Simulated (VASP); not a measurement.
# SiC: convergence, elastic tensor from stress against strain

SiC, F-43m (no. 216), 2 atoms in the cell. HSE06, elastic tensor from stress against strain; PAW potentials Si, C (PBE set). VASP 6.6.1.

Wanted: bulk modulus within 3 %; shear modulus within 6 %; lowest eigenvalue of the elastic tensor within 10 %.

Geometry: relaxed with this functional.

The series start from Plane-wave cutoff (eV): 520; k mesh: 6x6x6; Strain step: 0.005. Each series keeps the choices made before it, and each single choice may use up half of a tolerance. Times cover all steps of a run.

## Plane-wave cutoff (eV)

| Plane-wave cutoff (eV) | Bulk modulus (GPa) | Shear modulus (GPa) | Lowest eigenvalue of the elastic tensor (GPa) | Time (s) |
|---|---|---|---|---|
| 460 | 233.4 | 202.9 | 262.4 | 325 |
| 520 | 233.6 | 203.2 | 262.6 | 364 |
| 600 (reference) | 233.3 | 203.2 | 262.6 | 352 |

Chosen: 460, the loosest value from which every tighter one stays within half of the tolerance.

## k mesh

| k mesh | Bulk modulus (GPa) | Shear modulus (GPa) | Lowest eigenvalue of the elastic tensor (GPa) | Time (s) |
|---|---|---|---|---|
| 6x6x6 | 233.4 | 202.9 | 262.4 | 325 |
| 8x8x8 (reference) | 233.6 | 203.4 | 262.7 | 1576 |

Chosen: 6x6x6.

## Strain step

| Strain step | Bulk modulus (GPa) | Shear modulus (GPa) | Lowest eigenvalue of the elastic tensor (GPa) | Time (s) |
|---|---|---|---|---|
| 0.005 | 233.4 | 202.9 | 262.4 | 325 |
| 0.0025 | 233.6 | 203.1 | 262.9 | 308 |
| 0.01 | 233.4 | 202.9 | 262.3 | 340 |

Chosen: 0.005; no other choice that stays within half of the tolerance saves 30 % of the time.

## All choices together

| Input | Bulk modulus (GPa) | Shear modulus (GPa) | Lowest eigenvalue of the elastic tensor (GPa) |
|---|---|---|---|
| program defaults, k mesh 6x6x6 (naive) | 231.7 | 199.3 | 257.3 |
| chosen settings | 233.4 | 202.9 | 262.4 |
| reference settings throughout | 233.2 | 203.4 | 262.8 |

The tolerance is met.

## The input

INCAR:
```
SYSTEM = SiC
ALGO = All ; EDIFF = 1E-7
EDIFFG = -0.002 ; ENCUT = 460
GGA = PE ; HFSCREEN = 0.2
IBRION = 2 ; ISIF = 2
ISMEAR = 0 ; KPAR = 8
LASPH = .TRUE. ; LCHARG = .FALSE.
LHFCALC = .TRUE. ; LREAL = .FALSE.
LWAVE = .FALSE. ; NELM = 120
NSW = 30 ; PREC = Accurate
PRECFOCK = Fast ; SIGMA = 0.02
```

KPOINTS:
```
Automatic mesh
0
Gamma
  6 6 6
  0 0 0
```

POSCAR.step1:
```
CSi
 1.0000000000000000
     0.0000000000000000    2.1727245711641170    2.1727245711641170
     2.1618609483082962    0.0000000000000000    2.1727245711641170
     2.1618609483082962    2.1727245711641170    0.0000000000000000
 Si  C
   1   1
Direct
  0.0000000000000000  0.0000000000000000  0.0000000000000000
  0.7500000000000000  0.7499999999999999  0.7499999999999999
```

POSCAR.step2:
```
CSi
 1.0000000000000000
     0.0000000000000000    2.1727245711641170    2.1727245711641170
     2.1835881940199373    0.0000000000000000    2.1727245711641170
     2.1835881940199373    2.1727245711641170    0.0000000000000000
 Si  C
   1   1
Direct
  0.0000000000000000  0.0000000000000000 -0.0000000000000000
  0.7500000000000000  0.7500000000000000  0.7500000000000000
```

POSCAR.step3:
```
CSi
 1.0000000000000000
     0.0000000000000000    2.1672927597362066    2.1672927597362066
     2.1727245711641170   -0.0054318114279103    2.1727245711641170
     2.1727245711641170    2.1727245711641170   -0.0054318114279103
 Si  C
   1   1
Direct
  0.0000000000000000  0.0000000000000000  0.0000000000000000
  0.7499999999999999  0.7500000000000000  0.7500000000000000
```

POSCAR.step4:
```
CSi
 1.0000000000000000
     0.0000000000000000    2.1781563825920274    2.1781563825920274
     2.1727245711641170    0.0054318114279103    2.1727245711641170
     2.1727245711641170    2.1727245711641170    0.0054318114279103
 Si  C
   1   1
Direct
  0.0000000000000000  0.0000000000000000 -0.0000000000000000
  0.7500000000000000  0.7500000000000000  0.7499999999999999
```

Commands (each step's output is kept before the next begins):
```
cat potpaw_PBE.64/Si/POTCAR potpaw_PBE.64/C/POTCAR > POTCAR
cp POSCAR.step1 POSCAR
mpirun -np 8 vasp_std > vasp.out
rm WAVECAR CHG
cp POSCAR.step2 POSCAR
mpirun -np 8 vasp_std > vasp.out
rm WAVECAR CHG
cp POSCAR.step3 POSCAR
mpirun -np 8 vasp_std > vasp.out
rm WAVECAR CHG
cp POSCAR.step4 POSCAR
mpirun -np 8 vasp_std > vasp.out
```

The naive input happens to agree within the tolerance here, in 124 s.

Limits: the cell was relaxed beforehand at a higher cutoff and on a dense mesh; whether these settings would do for relaxing it wasn't tried.

The chosen input took VASP 6.6.1 325 s on 8 cores (Intel Xeon Platinum 8488C (Sapphire Rapids)), a shared host.
